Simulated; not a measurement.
I across functionals

```yaml
crystal:
  lattice:
    - [-2.07741, 2.07741, 2.07741]
    - [2.07741, -2.07741, 2.07741]
    - [2.07741, 2.07741, -2.07741]
  atoms:
    - { symbol: I, position: [0.00000, 0.00000, 0.00000] }
```

The conventional cell has a = 4.155 Å, b = 4.155 Å, c = 4.155 Å, α = 90.00°, β = 90.00°, γ = 90.00°. Around I (atom 1) lie 8 I at 3.60 Å.

The cell was built from the bcc type and relaxed in the same program, and has space group Im-3m; it needn't be a known or the stable phase.

No spin–orbit coupling, which matters for the heavy atoms here.

One fixed cell is solved with several functionals by LAPW (all electrons), scalar-relativistically. A positive pressure means that the functional wants a larger cell.

Numerical set-up: a Γ-centred 14×14×14 k mesh, Fermi–Dirac smearing of 0.03 eV, basis error target 0.25 meV/atom, no spin polarisation.

| setting | P (GPa) | lowest level at Γ above −25 eV, from the valence-band top or, without a gap, the Fermi level (eV) |
| --- | --- | --- |
| PBE | 0.01 | -13.42 |
| LDA | ? | -13.49 |
| PBEsol | ? | -13.46 |
| r²SCAN | 0.03 | -13.88 |

Question: Give the missing entry: row "LDA", column "P (GPa)".

Answer: -3.35.

Question: Fill in "P (GPa)" for the row "PBEsol".

Answer: -2.41.

Time and hardware: 4 timed runs behind this took 4.7 to 9.9 s of wall time each, on one thread of AMD EPYC 9R14 (Zen 4) or Arm Neoverse V2. Launch command: `dft run input.yaml --threads 1 --pin off --max-ram 2048MiB --backend cpu --events-out ev --progress --plain --runs-dir out`. The hosts were shared, so the times are rough. The program was a development build.
